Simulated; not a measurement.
# Screened interactions in CrO2 (1T sheet), part 2 of 3

How strongly is the local Coulomb interaction screened in CrO2 (1T sheet)?

Non-magnetic PBE, then constrained RPA, plane waves, PAW.

So far. Step 3 (Constrained RPA: Cr t2g, bands v1 to c2, 6×6×1 mesh …): On the Cr t2g shell, screening brings the on-site interaction from 16.8 eV down to U = 3.97 eV.

## Step 4: Constrained RPA: Cr d, bands v1 to c4, 6×6×1 mesh, medium accuracy

Level of this step: constrained RPA on PBE, plane waves, PAW.

input.yaml

```yaml
crystal:
  lattice:
    - [0.0, 1.94305271, 1.94305271]
    - [1.94305271, -1.94305271, 0.0]
    - [16.48760825, 16.48760825, -16.48760825]
  atoms:
    - { symbol: Cr, position: [0.0, 0.0, 0.3217853089] }
    - { symbol: O, position: [0.3333333333, 0.6666666667, 0.3590093005] }
    - { symbol: O, position: [0.6666666667, 0.3333333333, 0.2845613174] }
  periodic: [true, true, false]
kpoints:
  mp_grid: { grid: [12, 12, 1] }
hamiltonian:
  xc: pbe
scf:
  occupations: { method: gaussian, width: 0.08 }
  n_extra_bands: 19
  max_iter: 150
  lower_state_search: "off"
output:
  crpa:
    kmesh: [6, 6, 1]
    target_bands: [v1, c4]
    projections: [{ species: Cr, l: d, shell: 3 }]
  local_orbitals:
    kmesh: [12, 12, 1]
    orbitals: [{ species: Cr, l: d, shell: 3 }]
    window: { bands: [v1, c4] }
    seedname: lo
```

Launch:

```
$ dft run input.yaml --threads 4 --pin off --max-ram 14745MiB --backend cpu --events-out ev --progress --plain --runs-dir out
```

Numbers of over 12 decimals in the logs are rounded to 6 here.

Output:

```text
[...]
Crystal: 3 atoms, lattice volume = 186.745 Å³
Basis set: ecut = 420 eV, 3665 PW (Γ)
Bands: 32, of which v1, the nominal top of the filled ones, is band 13 counted from 1 (12 counted from 0)
Symmetry: 12 space group operations
[...]
k-points: 19 of 144
[...]
SCF iter   1: F=—  HF=-4512.374806 eV  |F-HF|=—  |Δ(HF+E_count)|=         —  Δρ=5.48e-3  dr2=2.73e-2  ethr=1.77e-3  ⟨swp⟩=10.2  Hψ=4435  notcnv=0  defer=139
[...]
SCF iter   6: F=-4512.369368 eV  HF=-4512.369368 eV  |F-HF|=6.26e-8  |Δ(HF+E_count)|=   9.48e-7  Δρ=6.43e-6  dr2=6.39e-8  ethr=3.85e-10  ⟨swp⟩=21.4  Hψ=5923  notcnv=0
SCF 1 converged in 6 iterations: F = -4512.369368 eV  dr2 = 6.39e-8
[...]
cRPA screening: q 1/36
cRPA screening: q 2/36
cRPA screening: q 8/36 (q-point 3)
cRPA screening: q 14/36 (q-point 4)
cRPA screening: q 17/36 (q-point 8)
cRPA screening: q 23/36 (q-point 9)
cRPA screening: q 35/36 (q-point 15)
SCF converged after 6 iterations
Free energy (F): -4512.369368 eV
[...]
Internal energy: -4512.359763 eV  (E = F + TS)
E sigma→0 (E₀):  -4512.364565 eV
Entropy (-TS):   -0.009605 eV (-3.202 meV/atom)
Fermi energy:    -7.023694 eV
[...]
--- Band table (eV; the first three rows and the last of 19) ---
  k-point 0: bands = [... 9 lower, -9.8090, -8.9195, -8.9195, -7.7346, -7.7346, -6.1813, -3.6791, -3.6791, ... 15 higher]
  k-point 1: bands = [... 9 lower, -9.6258, -9.4636, -9.2207, -7.5542, -7.4506, -6.1619, -3.8695, -3.7055, ... 15 higher]
  k-point 2: bands = [... 9 lower, -10.5797, -9.7087, -9.2739, -7.4157, -7.0174, -6.1148, -4.2255, -3.7511, ... 15 higher]
  k-point 18: bands = [... 9 lower, -11.0508, -11.0508, -10.6461, -6.9803, -6.4104, -6.4104, -3.8420, -3.8420, ... 15 higher]
  the weakly bound empty levels are not read free of the cell's end (no_gap_told)
[...]
χ-basis size per q: N_G = 662..709
[...]
Site 0, 3D, 5 of 5 d orbitals (Wannier functions 1, 2, 3, 4, 5; wannier90's mr 1, 2, 3, 4, 5):
      screened: U = 4.2220 eV, U' = 3.3882 eV, J = 0.3948 eV
      screened d-shell averages: U_bar = F0 = 3.5549 eV, J_bar = 0.5616 eV
      screened, to within: U = 1.1e-2 eV, U' = 1.1e-2 eV, J = 5.7e-4 eV
      screened d-shell averages, to within: U_bar = 9.1e-3 eV, J_bar = 8.5e-4 eV
      bare: V = 16.8598 eV, V' = 15.6602 eV, J = 0.5365 eV
      bare d-shell averages: V_bar = F0 = 15.9001 eV, J_bar = 0.7764 eV
[...]
```

Run time: 54 s. Hardware: 4 threads of Arm Neoverse V2, shared host; peak memory 1.4 GiB; 3.4 min of CPU time.

Numbers from this step:

| Property | Result |
| --- | --- |
| U | 4.222 eV |
| U prime (inter-orbital) | 3.388 eV |
| J | 0.3948 eV |
| bare V | 16.86 eV |
| bare J | 0.5365 eV |
| stated bound on U | 0.01013 eV |
| U over bare V | 0.2504 |
| electrons in the window | 2.000 |
| head of the constrained inverse dielectric matrix | 0.6779 |
| least eigenvalue of the projection's overlap | 0.5018 |
| target functions | 5 |
| bands in the sums | 34 |
| r.m.s. miss of the model bands | 0.001362 eV |
| width of the target bands | 4.209 eV |
| weight of the projected orbitals in the window | 0.6905 |

On the Cr d shell, screening brings the on-site interaction from 16.9 eV down to U = 4.22 eV.

Kanamori averages over each shell's functions. Crpa shells, by row:

| site | element | shell | orbitals | U (eV) | U' (eV) | J (eV) | bare V (eV) | bare V' (eV) | bare J (eV) | bound on U (eV) |
| --- | --- | --- | --- | --- | --- | --- | --- | --- | --- | --- |
| 1 | Cr | 3D | 5 | 4.222 | 3.388 | 0.3948 | 16.86 | 15.66 | 0.5365 | 0.01013 |

Density-density elements U_iijj, eV. U matrix, by row:

| orbital | Cr1 dz2 | Cr1 dxz | Cr1 dyz | Cr1 dx2-y2 | Cr1 dxy |
| --- | --- | --- | --- | --- | --- |
| Cr1 dz2 | 4.117 | 3.523 | 3.523 | 3.196 | 3.22 |
| Cr1 dxz | 3.523 | 4.292 | 3.384 | 3.321 | 3.384 |
| Cr1 dyz | 3.523 | 3.384 | 4.292 | 3.321 | 3.384 |
| Cr1 dx2-y2 | 3.196 | 3.321 | 3.321 | 4.117 | 3.624 |
| Cr1 dxy | 3.22 | 3.384 | 3.384 | 3.624 | 4.292 |

Exchange elements U_ijji, eV. J matrix, by row:

| orbital | Cr1 dz2 | Cr1 dxz | Cr1 dyz | Cr1 dx2-y2 | Cr1 dxy |
| --- | --- | --- | --- | --- | --- |
| Cr1 dz2 | - | 0.319 | 0.319 | 0.461 | 0.447 |
| Cr1 dxz | 0.319 | - | 0.439 | 0.404 | 0.439 |
| Cr1 dyz | 0.319 | 0.439 | - | 0.404 | 0.439 |
| Cr1 dx2-y2 | 0.461 | 0.404 | 0.404 | - | 0.276 |
| Cr1 dxy | 0.447 | 0.439 | 0.439 | 0.276 | - |

Projected local orbitals of the target window. Electronic bands along the path, in eV, zero at the Fermi level; # counts the bands kept:

| point | #1 | #2 | #3 | #4 | #5 |
| --- | --- | --- | --- | --- | --- |
| Γ | -0.71 | -0.71 | 0.84 | 3.34 | 3.34 |
| halfway | -0.40 | 0.28 | 0.94 | 2.69 | 3.28 |
| M | -0.67 | 0.28 | 0.90 | 3.44 | 3.50 |
| halfway | -0.19 | 0.41 | 0.75 | 3.21 | 3.39 |
| K | 0.04 | 0.61 | 0.61 | 3.18 | 3.18 |
| halfway | -0.09 | 0.26 | 0.91 | 2.94 | 2.98 |
| Γ | -0.71 | -0.71 | 0.84 | 3.34 | 3.34 |

The same for Kohn-Sham, solved directly:

| point | #1 | #2 | #3 | #4 | #5 |
| --- | --- | --- | --- | --- | --- |
| Γ | -0.71 | -0.71 | 0.84 | 3.34 | 3.34 |
| M | -0.67 | 0.28 | 0.90 | 3.44 | 3.50 |
| K | 0.04 | 0.61 | 0.61 | 3.18 | 3.18 |
| Γ | -0.71 | -0.71 | 0.84 | 3.34 | 3.34 |

The first set of electronic bands as a text plot (rows in eV, shown from -0.7 to 3.0 only):

```
    2.9 |     **                               *******   **
    2.7 |       ******                                ***
    2.6 |
    2.4 |
    2.3 |
    2.1 |
    2.0 |
    1.8 |
    1.7 |
    1.5 |
    1.4 |
    1.2 |
    1.1 |
    0.9 |*************************                  *************
    0.7 |                         ***             **
    0.6 |                            *************
    0.4 |                         ****         *****
    0.3 |         ****************                  **
    0.1 |       **                           **       ***
    0.0 |     **                    *********  *******   **
   -0.2 |                          *                  *****
   -0.3 |   **  ****              *                        **
   -0.5 |   ****    ****       ***
   -0.6 |***            *******                              ****
         Γ                   M           K                      Γ
```

Onsite levels, by row:

| orbital | level less Fermi level (eV) |
| --- | --- |
| Cr1 dz2 | 3.071 |
| Cr1 dxz | 0.3421 |
| Cr1 dyz | 0.3421 |
| Cr1 dx2-y2 | 3.071 |
| Cr1 dxy | 0.3421 |

Largest distinct elements between sites. Hoppings, by row:

| from | to | cell | distance (Å) | t (eV) |
| --- | --- | --- | --- | --- |
| Cr1 dz2 | Cr1 dxy | 0 1 0 | 2.748 | 0.2917 |
| Cr1 dx2-y2 | Cr1 dxz | 1 1 0 | 2.748 | 0.2526 |
| Cr1 dxy | Cr1 dxy | 0 1 0 | 2.748 | -0.2209 |
| Cr1 dxz | Cr1 dz2 | -1 -1 0 | 2.748 | 0.1458 |
| Cr1 dyz | Cr1 dxz | 0 1 0 | 2.748 | 0.1295 |
| Cr1 dx2-y2 | Cr1 dx2-y2 | 0 2 0 | 5.496 | 0.0938 |
| Cr1 dxz | Cr1 dxz | -1 0 0 | 2.748 | 0.0656 |
| Cr1 dxy | Cr1 dz2 | -2 -1 0 | 4.759 | 0.0629 |
| Cr1 dx2-y2 | Cr1 dz2 | -2 0 0 | 5.496 | 0.0603 |
| Cr1 dz2 | Cr1 dz2 | -2 0 0 | 5.496 | 0.059 |
| Cr1 dxz | Cr1 dx2-y2 | 1 -1 0 | 4.759 | 0.0544 |
| Cr1 dxy | Cr1 dxy | 0 -2 0 | 5.496 | -0.0522 |

## Step 5: Constrained RPA: Cr t2g + anion p, bands v7 to c2, 6×6×1 mesh, medium accuracy

input.yaml, the sections that differ from step 4:

```yaml
output:
  crpa:
    kmesh: [6, 6, 1]
    target_bands: [v7, c2]
    projections:
      - { species: Cr, l: d, shell: 3, orbitals: [dxz, dyz, dxy] }
      - { species: O, l: p, shell: 2 }
  local_orbitals:
    kmesh: [12, 12, 1]
    orbitals:
      - { species: Cr, l: d, shell: 3, orbitals: [dxz, dyz, dxy] }
      - { species: O, l: p, shell: 2 }
    window: { bands: [v7, c2] }
    seedname: lo
# crystal, kpoints, hamiltonian, scf: as in step 4
```

Output:

```text
[...]
Crystal: 3 atoms, lattice volume = 186.745 Å³
Basis set: ecut = 420 eV, 3665 PW (Γ)
Bands: 32, of which v1, the nominal top of the filled ones, is band 13 counted from 1 (12 counted from 0)
Symmetry: 12 space group operations
[...]
k-points: 19 of 144
[...]
SCF iter   1: F=—  HF=-4512.374806 eV  |F-HF|=—  |Δ(HF+E_count)|=         —  Δρ=5.48e-3  dr2=2.73e-2  ethr=1.77e-3  ⟨swp⟩=10.2  Hψ=4435  notcnv=0  defer=139
[...]
SCF iter   6: F=-4512.369368 eV  HF=-4512.369368 eV  |F-HF|=6.26e-8  |Δ(HF+E_count)|=   9.48e-7  Δρ=6.43e-6  dr2=6.39e-8  ethr=3.85e-10  ⟨swp⟩=21.4  Hψ=5923  notcnv=0
SCF 1 converged in 6 iterations: F = -4512.369368 eV  dr2 = 6.39e-8
[...]
cRPA screening: q 1/36
cRPA screening: q 2/36
cRPA screening: q 6/36 (q-point 3)
cRPA screening: q 10/36 (q-point 4)
cRPA screening: q 12/36 (q-point 8)
cRPA screening: q 14/36 (q-point 9)
cRPA screening: q 18/36 (q-point 10)
cRPA screening: q 22/36 (q-point 11)
cRPA screening: q 26/36 (q-point 12)
cRPA screening: q 28/36 (q-point 15)
cRPA screening: q 30/36 (q-point 16)
cRPA screening: q 34/36 (q-point 17)
cRPA screening: q 36/36 (q-point 22)
SCF converged after 6 iterations
Free energy (F): -4512.369368 eV
[...]
Internal energy: -4512.359763 eV  (E = F + TS)
E sigma→0 (E₀):  -4512.364565 eV
Entropy (-TS):   -0.009605 eV (-3.202 meV/atom)
Fermi energy:    -7.023694 eV
[...]
--- Band table (eV; the first three rows and the last of 19) ---
  k-point 0: bands = [... 9 lower, -9.8090, -8.9195, -8.9195, -7.7346, -7.7346, -6.1813, -3.6791, -3.6791, ... 15 higher]
  k-point 1: bands = [... 9 lower, -9.6258, -9.4636, -9.2207, -7.5542, -7.4506, -6.1619, -3.8695, -3.7055, ... 15 higher]
  k-point 2: bands = [... 9 lower, -10.5797, -9.7087, -9.2739, -7.4157, -7.0174, -6.1148, -4.2255, -3.7511, ... 15 higher]
  k-point 18: bands = [... 9 lower, -11.0508, -11.0508, -10.6461, -6.9803, -6.4104, -6.4104, -3.8420, -3.8420, ... 15 higher]
  the weakly bound empty levels are not read free of the cell's end (no_gap_told)
[...]
χ-basis size per q: N_G = 662..709
[...]
Each shell's averages of U are screened by what lies outside the whole window alone: parameters of one model of all the shells.
    Site 0, 3D, 3 of 5 d orbitals (Wannier functions 1, 2, 3; wannier90's mr 2, 3, 5):
      screened: U = 6.8288 eV, U' = 5.5598 eV, J = 0.6306 eV
      screened, to within: U = 2.7e-2 eV, U' = 2.7e-2 eV, J = 1.1e-3 eV
      bare: V = 21.0491 eV, V' = 19.4540 eV, J = 0.7973 eV
    Site 1, 2P, 3 of 3 p orbitals (Wannier functions 4, 5, 6; wannier90's mr 1, 2, 3):
      screened: U = 6.8149 eV, U' = 5.4099 eV, J = 0.6345 eV
      screened, to within: U = 2.1e-2 eV, U' = 2.1e-2 eV, J = 1.1e-3 eV
      bare: V = 18.2477 eV, V' = 16.2804 eV, J = 0.8675 eV
    Site 2, 2P, 3 of 3 p orbitals (Wannier functions 7, 8, 9; wannier90's mr 1, 2, 3):
      screened: U = 6.8149 eV, U' = 5.4099 eV, J = 0.6345 eV
      screened, to within: U = 2.1e-2 eV, U' = 2.1e-2 eV, J = 1.1e-3 eV
      bare: V = 18.2477 eV, V' = 16.2804 eV, J = 0.8675 eV
[...]
```

Wall time 2 min (4 threads); peak memory 1.4 GiB.

This step gave:

```yaml
u: 6.829 eV
u_prime_inter_orbital: 5.560 eV
j: 0.6306 eV
bare_v: 21.05 eV
bare_j: 0.7973 eV
stated_bound_on_u: 0.02659 eV
u_over_bare_v: 0.3244
electrons_in_the_window: 14
head_of_the_constrained_inverse_dielectric_matrix: 0.7491
least_eigenvalue_of_the_projection_s_overlap: 0.5107
target_functions: 9
bands_in_the_sums: 30
r_m_s_miss_of_the_model_bands: 7.41e-5 eV
width_of_the_target_bands: 8.136 eV
weight_of_the_projected_orbitals_in_the_window: 0.9655
```

On the Cr t2g shell, screening brings the on-site interaction from 21.0 eV down to U = 6.83 eV.

Kanamori averages over each shell's functions. Crpa shells, by row:

| site | element | shell | orbitals | U (eV) | U' (eV) | J (eV) | bare V (eV) | bare V' (eV) | bare J (eV) | bound on U (eV) |
| --- | --- | --- | --- | --- | --- | --- | --- | --- | --- | --- |
| 1 | Cr | 3D | 3 | 6.829 | 5.56 | 0.6306 | 21.05 | 19.45 | 0.7973 | 0.02659 |
| 2 | O | 2P | 3 | 6.815 | 5.41 | 0.6345 | 18.25 | 16.28 | 0.8675 | 0.02073 |
| 3 | O | 2P | 3 | 6.815 | 5.41 | 0.6345 | 18.25 | 16.28 | 0.8675 | 0.02073 |

Density-density elements U_iijj, eV. U matrix, by row:

| orbital | Cr1 dxz | Cr1 dyz | Cr1 dxy | O2 pz | O2 px | O2 py | O3 pz | O3 px | O3 py |
| --- | --- | --- | --- | --- | --- | --- | --- | --- | --- |
| Cr1 dxz | 6.829 | 5.56 | 5.56 | 3.076 | 3.686 | 3.031 | 3.686 | 3.076 | 3.031 |
| Cr1 dyz | 5.56 | 6.829 | 5.56 | 2.89 | 3.402 | 2.89 | 3.686 | 3.031 | 3.076 |
| Cr1 dxy | 5.56 | 5.56 | 6.829 | 3.031 | 3.686 | 3.076 | 3.402 | 2.89 | 2.89 |
| O2 pz | 3.076 | 2.89 | 3.031 | 6.815 | 5.41 | 5.41 | 2.711 | 2.808 | 2.572 |
| O2 px | 3.686 | 3.402 | 3.686 | 5.41 | 6.815 | 5.41 | 2.808 | 2.711 | 2.572 |
| O2 py | 3.031 | 2.89 | 3.076 | 5.41 | 5.41 | 6.815 | 2.572 | 2.572 | 2.434 |
| O3 pz | 3.686 | 3.686 | 3.402 | 2.711 | 2.808 | 2.572 | 6.815 | 5.41 | 5.41 |
| O3 px | 3.076 | 3.031 | 2.89 | 2.808 | 2.711 | 2.572 | 5.41 | 6.815 | 5.41 |
| O3 py | 3.031 | 3.076 | 2.89 | 2.572 | 2.572 | 2.434 | 5.41 | 5.41 | 6.815 |

Exchange elements U_ijji, eV. J matrix, by row:

| orbital | Cr1 dxz | Cr1 dyz | Cr1 dxy | O2 pz | O2 px | O2 py | O3 pz | O3 px | O3 py |
| --- | --- | --- | --- | --- | --- | --- | --- | --- | --- |
| Cr1 dxz | - | 0.631 | 0.631 | 0.041 | 0.115 | 0.008 | 0.115 | 0.041 | 0.008 |
| Cr1 dyz | 0.631 | - | 0.631 | 0.006 | 0.099 | 0.006 | 0.115 | 0.008 | 0.041 |
| Cr1 dxy | 0.631 | 0.631 | - | 0.008 | 0.115 | 0.041 | 0.099 | 0.006 | 0.006 |
| O2 pz | 0.041 | 0.006 | 0.008 | - | 0.635 | 0.635 | 0.005 | 0.022 | 0.002 |
| O2 px | 0.115 | 0.099 | 0.115 | 0.635 | - | 0.635 | 0.022 | 0.005 | 0.002 |
| O2 py | 0.008 | 0.006 | 0.041 | 0.635 | 0.635 | - | 0.002 | 0.002 | 0.001 |
| O3 pz | 0.115 | 0.115 | 0.099 | 0.005 | 0.022 | 0.002 | - | 0.635 | 0.635 |
| O3 px | 0.041 | 0.008 | 0.006 | 0.022 | 0.005 | 0.002 | 0.635 | - | 0.635 |
| O3 py | 0.008 | 0.041 | 0.006 | 0.002 | 0.002 | 0.001 | 0.635 | 0.635 | - |

Projected local orbitals of the target window. Electronic bands along the path, in eV, zero at the Fermi level; # counts the bands kept:

| point | #4 | #5 | #6 | #7 | #8 | #9 |
| --- | --- | --- | --- | --- | --- | --- |
| Γ | -2.79 | -1.90 | -1.90 | -0.71 | -0.71 | 0.84 |
| halfway | -4.65 | -3.04 | -2.22 | -0.40 | 0.28 | 0.94 |
| M | -4.59 | -3.01 | -3.00 | -0.67 | 0.28 | 0.90 |
| halfway | -4.46 | -3.94 | -3.16 | -0.19 | 0.41 | 0.75 |
| K | -4.03 | -4.03 | -3.62 | 0.04 | 0.61 | 0.61 |
| halfway | -4.30 | -3.82 | -2.26 | -0.09 | 0.26 | 0.91 |
| Γ | -2.79 | -1.90 | -1.90 | -0.71 | -0.71 | 0.84 |

The same for Kohn-Sham, solved directly:

| point | #4 | #5 | #6 | #7 | #8 | #9 |
| --- | --- | --- | --- | --- | --- | --- |
| Γ | -2.79 | -1.90 | -1.90 | -0.71 | -0.71 | 0.84 |
| M | -4.59 | -3.01 | -3.00 | -0.67 | 0.28 | 0.90 |
| K | -4.03 | -4.03 | -3.62 | 0.04 | 0.61 | 0.61 |
| Γ | -2.79 | -1.90 | -1.90 | -0.71 | -0.71 | 0.84 |

The first set of electronic bands as a text plot (rows in eV):

```
    0.8 |************************************  ******************
    0.4 |         ***********************  *********
    0.1 |     ****                   ********************
   -0.2 |   ********              ***               *********
   -0.6 |*****      **************                           ****
   -0.9 |
   -1.3 |
   -1.6 |
   -1.9 |***                                                 ****
   -2.3 | ************                              ************
   -2.6 |*******      **                          **       ******
   -3.0 |       ******  ***********            ***       ****
   -3.3 |     **      **       *** ***       **       ***
   -3.6 |                         *   *******            **
   -4.0 |       **                 ************     *****
   -4.3 |                          ***     ***********
   -4.7 |         **  ****************       *****
   -5.0 |         **************      ***  **     **
   -5.3 | ************    ******         **         ************
   -5.7 |*****  **    ****      ****                  ***  ******
   -6.0 |     ****                  ***********************
   -6.3 |*****    ****               ***   ****            ******
   -6.7 |             **           **
   -7.0 |               ***********
         Γ                   M           K                      Γ
```

(Part 2 of 3 ends here.)

[Paths, hosts, dates, memory and timing lines, banners, echoed tables and standing remarks are left out of the program output.]

[Logs are printed without paths, hosts, clocks, repeated set-up lines and the standing remarks that a program may print on its own settings, such as how far it seeks lower states.]

[Runs of the session that timed out or met a known fault of the program may be left out.]

[Hosts, paths, dates, database ids (printed as entryN), source tags and the programs' standing remarks are cut or masked in the printed files.]
